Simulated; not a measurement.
Method: DFT PBE, scalar-relativistic, plane waves, PAW. Settings: cutoff 420 eV, Γ-centred meshes spaced at most about 0.3 Å⁻¹, and about 0.25 Å⁻¹ or finer for metals (2π included), Gaussian smearing. No spin polarisation.

Temperature and zero-point effects are left out.

Two forms of YB3 were relaxed alike.

1.

```xyz
4
Lattice="0.0000 2.8449 2.8449 2.8449 0.0000 2.8449 2.8449 2.8449 0.0000" Properties=species:S:1:pos:R:3 pbc="T T T"
Y     0.0000    0.0000    0.0000
B     2.8449    2.8449    2.8449
B     1.4224    1.4224    1.4224
B     4.2673    4.2673    4.2673
```

2.

```xyz
4
Lattice="3.5920 0.0000 0.0000 0.0000 3.5920 0.0000 0.0000 0.0000 3.5920" Properties=species:S:1:pos:R:3 pbc="T T T"
Y     0.0000    0.0000    0.0000
B     0.0000    1.7960    1.7960
B     1.7960    0.0000    1.7960
B     1.7960    1.7960    0.0000
```

**Question.** Which form is favoured at zero pressure, and by what margin per atom?

**Answer.** Cell 2 is lower, by 230 meV/atom. Cell 1 has the BiF3 (D0_3) type, space group Fm-3m (No. 225), 11.5 Å³/atom and no gap on its mesh; cell 2 has the Cu3Au (L1_2) type, space group Pm-3m (No. 221), 11.6 Å³/atom and no gap. Counting B atoms around Y (those within 1.25 times the shortest such distance or 1.15 times the sum of covalent radii; a plus sign parts nearer from farther groups), cell 1 has Y 8+6 and cell 2 has Y 12. Even the lower one lies +0.98 eV/atom against the reference forms of the elements (uncorrected), so neither is stable at this level. In cell 1, Y is surrounded by 8 B at 2.46 Å and 6 B at 2.84 Å; B on a site of symmetry m-3m has 8 B at 2.46 Å and 6 Y at 2.84 Å; around B on a site of symmetry -43m lie 4 B at 2.46 Å, 4 Y at 2.46 Å and 6 B at 2.84 Å. In cell 2, around Y lie 12 B at 2.54 Å; B is surrounded by 4 Y at 2.54 Å and 8 B at 2.54 Å. Both come from invented guesses. Shaken at random and relaxed again, cell 2 falls into a cell with space group Pmma (No. 51), 1.18 eV/atom lower and the lowest form computed, so it is a saddle point or a shallow minimum.

Cells without such a test can be saddle points. Some types were kept out of the candidates beforehand, so the set may lack a known form.
